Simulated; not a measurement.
# C: reading a single point

```xyz
1
Lattice="-1.2046 1.2046 1.2046 1.2046 -1.2046 1.2046 1.2046 1.2046 -1.2046" Properties=species:S:1:pos:R:3 pbc="T T T"
C     0.0000    0.0000    0.0000
```

Single point with PBEsol, no spin polarisation. Cutoff 420 eV, PAW datasets, 15×15×15 Γ-centred k mesh, cold filling (width 0.0104 eV).

Electronic structure: It is a metal, with about 0.38 states/eV a cell as the mean within 0.25 eV of the Fermi level, mostly C p (82 %) and C s (17 %).
Stress: The pressure is -14.7 GPa (compression positive), so with the atoms held at these fractions the cell would first shrink.
Contacts: C–C at 2.09 Å: least valence density 0.49 e/Å³ and ELF 0.50 there. These are pseudo-fields; inside the PAW spheres they differ from the all-electron ones.

Origin: a known structure type with other elements, at an estimated volume, so it need not be a known compound.

Time and hardware: the run behind this needed 4.7 s on one thread (processor not recorded). The program was a development build.
